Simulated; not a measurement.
These are results of DFT PBE, scalar-relativistic, plane waves, PAW, not measurements. Settings: cutoff 420 eV, Γ-centred meshes spaced at most about 0.3 Å⁻¹, and about 0.25 Å⁻¹ or finer for metals (2π included), Gaussian smearing. Spin is collinear in cells that carry moments; the others ran without spin or lost their moments.

All energies are static (0 K, no zero-point motion).

Two forms of Sr₂AlO₃ were relaxed alike.

A. (parallel moments up to 0.3 μB)

Space group P6/mmm (No. 191). a = 6.141 Å, b = 6.141 Å, c = 3.466 Å, α = 90.00°, β = 90.00°, γ = 120.00°
| atom | site | symmetry | x | y | z |
| --- | --- | --- | --- | --- | --- |
| Sr | 2c | -6m2 | 0.3333 | 0.6667 | 0.0000 |
| Al | 1b | 6/mmm | 0.0000 | 0.0000 | 0.5000 |
| O | 3g | mmm | 0.5000 | 0.0000 | 0.5000 |

B. (no moments)

Space group P-3m1 (No. 164). a = 3.324 Å, b = 3.324 Å, c = 8.804 Å, α = 90.00°, β = 90.00°, γ = 120.00°
| atom | site | symmetry | x | y | z |
| --- | --- | --- | --- | --- | --- |
| Sr | 2d | 3m. | 0.6667 | 0.3333 | 0.6748 |
| Al | 1a | -3m. | 0.0000 | 0.0000 | 0.0000 |
| O | 2d | 3m. | 0.6667 | 0.3333 | 0.1089 |
| O | 1b | -3m. | 0.0000 | 0.0000 | 0.5000 |

Problem. Which would you expect to be lower, and how large is the difference?

Solution. B is lower, by 0.68 eV/atom. A has space group P6/mmm (No. 191), 18.9 Å³/atom and no gap on its mesh; B has Sr and Al ordered on rock salt sites, space group P-3m1 (No. 164), 14.0 Å³/atom and no gap. Counting O atoms around Al and Sr (those within 1.25 times the shortest such distance or 1.15 times the sum of covalent radii, 1.27 where that leaves under three; a plus sign parts nearer from farther groups; the shortest distance is added where it exceeds 1.18 times the sum of covalent radii), A has Sr 6, Al 6 from 3.1 Å and B has Sr 3+3, Al 6. Their magnetic states differ too. The denser one is the lower, and pressure would at first widen the difference. Both come from invented guesses.

In P-3m1 an odd number of electrons in the primitive cell allows no gap without spin; a larger cell or a magnetic state could open one. A magnetic state wasn't ruled out in cells without spin, among them P-3m1. The magnetic state reached may not be the lowest. Cells relaxed within their symmetry can be saddle points. Some structure types and database cells were kept out of the candidates from the start, so a known form may be missing.
